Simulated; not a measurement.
**NaCrO2, settings compared**

Launch command:

```bash
dft run input.yaml --threads 1 --pin off --max-ram 2560MiB --backend cpu --events-out ev --progress --plain --runs-dir out
```

input.yaml:

```yaml
crystal:
  lattice:
    - [3.035423, 0.0, 0.0]
    - [-1.517712, 2.628757, 0.0]
    - [0.0, -1.752502, 5.199653]
  atoms:
    - { symbol: Na, position: [0.5, 0.0, 0.5] }
    - { symbol: Cr, position: [0.0, 0.0, 0.0] }
    - { symbol: O, position: [0.262, 0.524, 0.786] }
    - { symbol: O, position: [0.738, 0.476, 0.214] }
  symmetry: { tolerance: 0.0003 }
kpoints:
  mp_grid: { grid: [7, 7, 7], shift: [0, 0, 0] }
magnetization:
  spin_polarized: false
scf:
  occupations: { method: fermi_dirac, width: 0.0244 }
hamiltonian:
  pseudopotentials: { kind: paw }
  xc: pbe
basis:
  ecutwfc: 420
output:
  forces: true
  stress: true
  eigenvalues: true
  write_density: true
  write_potential: true
  elf: true
  volumetric_format: npy
```

Origin of the cell: a known structure type with other elements, at an estimated volume, so it need not be a known compound.

Output of this run (shortened):

```
Warning: crystal.lattice misses the space group found at crystal.symmetry.tolerance 3.0e-4 in a digit that the deck types, which is why this is a warning: making the lattice exact moves one o […]
Pseudopotentials: kind: paw
Pseudopotential: Na, paw, valence charge 9, recommended cutoff 420 eV (normal), Na.paw
Pseudopotential: Cr, paw, valence charge 14, recommended cutoff 420 eV (normal), Cr.paw
Pseudopotential: O, paw, valence charge 6, recommended cutoff 420 eV (normal), O.paw
Functional definition: PBE
  exchange = pbe_x(kappa = kappa, mu = beta*pi^2/3)
  correlation = pbe_c(beta = beta)
Crystal: 4 atoms, lattice volume = 41.490 Å³
Basis set: ecut = 420 eV, 803 PW (Γ), exchange–correlation on 48×48×80 points (8 copies of the dense FFT grid, shifted against one another)
Bands: 22, of which v1, the nominal top of the filled ones, is band 18 counted from 1 (17 counted from 0)
Symmetry: 12 space group operations
[… 8 lines left out …]
Initial density: superposition of atomic densities (neutral atoms: chi_scale 0, normalization atom), corrected by the library's trained network
Functional: x = pbe(κ = 0.804, μ = 0.219515), c = pbe(β = 0.066725)
SCF iter   1: F=—  HF=-6000.206197 eV  Δρ=4.67e-3  dr2=3.99e-3
SCF iter   2: F=—  HF=-6000.209091 eV  Δρ=1.64e-3  dr2=1.17e-3
SCF iter   3: F=—  HF=-6000.209132 eV  Δρ=1.83e-3  dr2=9.77e-4
SCF iter   4: F=—  HF=-6000.208967 eV  Δρ=7.91e-4  dr2=2.53e-4
SCF iter   5: F=—  HF=-6000.208925 eV  Δρ=1.92e-4  dr2=1.56e-5
SCF iter   6: F=—  HF=-6000.208904 eV  Δρ=4.22e-5  dr2=7.72e-7
SCF iter   7: F=-6000.208904 eV  HF=-6000.208904 eV  Δρ=6.50e-6  dr2=7.99e-9
SCF 1 converged in 7 iterations: F = -6000.208904 eV  dr2 = 7.99e-9
SCF converged after 7 iterations
Free energy (F): -6000.208904 eV
Harris-Foulkes:  -6000.208904 eV  (|F-HF|=1.28e-8)
Internal energy: -6000.195241 eV  (E = F + TS)
E sigma→0 (E₀):  -6000.202072 eV
Entropy (-TS):   -0.013663 eV (-3.416 meV/atom)
Fermi energy:    10.679435 eV
--- Per-component energies (eV) ---
  E_band       = -412.378427
  E_kinetic    = 809.334685
  E_local      = -3235.779230  (includes V_loc(G=0)·N_el)
  E_nonlocal   = 289.699207
  E_hartree    = 1242.880519
  E_xc         = -325.273007
  E_vxc        = -415.280736  (∫ρ·V_xc dr)
  E_paw        = -1771.906227  (= ΣΔE_a)
  E_vpaw       = -346.116833  (= ΣTr[D̂ρ^β])
  E_aug_tail   = 0.005011  (compensation charges beyond the density's cutoff)
  E_ewald      = -3009.156198
  E_smearing   = -0.013663  (= −TS)
  Σ components = -6000.208904   (vs F -6000.208904, Δ=0.00e0)
--- Forces (eV/Å), atoms counted from 1 ---
  atom   1  Na     0.000000     0.000000     0.000000
  atom   2  Cr     0.000000     0.000000     0.000000
  atom   3  O     -0.000000     0.000000     1.178026
  atom   4  O      0.000000    -0.000000    -1.178026
  max |Σ_I F_I| component: 2.22e-16 eV/Å
--- Stress (GPa, compression-positive) ---
      -16.948987      -0.000000      -0.000001
       -0.000000     -16.948987       0.000004
       -0.000001       0.000004      -0.870699
  P = ⅓ Tr σ = -11.5896 GPa (-115.896 kbar)
```

The same input was run again with these changes:

1. `scf.algorithm` default → density_mixing; `scf.occupations.width` 0.0244 → default; `scf.occupations.method` fermi_dirac → tetrahedron_uncorrected
2. `kpoints.mp_grid.grid` [7, 7, 7] → [9, 9, 9]
3. `basis.ecutrho_ratio` default → 8; `scf.algorithm` default → density_mixing
4. `scf.occupations.width` 0.0244 → default; `scf.occupations.method` fermi_dirac → tetrahedron

```csv
run,end,SCF iterations,P (GPa),max force component (eV/Å),moment (μB),ΔE(σ→0) (meV/atom)
base,converged,7,-11.59,1.178,–,0
1,converged,9,-11.58,1.192,–,1.72
2,converged,6,-11.66,1.143,–,-1.57
3,converged,7,-11.59,1.178,–,0.00
4,converged,9,-11.65,1.176,–,-0.47
```

Energies are compared only where functional, datasets, charge and starting cell are the same.

Caveats of the base run: no spin polarisation, so a magnetic state may lie lower; the k mesh is coarse if the cell is a metal.

Run 4: forces and stress under tetrahedra may miss the slope of the energy.

Time of the base run: 2.7 s on 1 thread of Arm Neoverse V2, with other jobs on the host, peak memory 0.33 GiB, from the program's own first density.
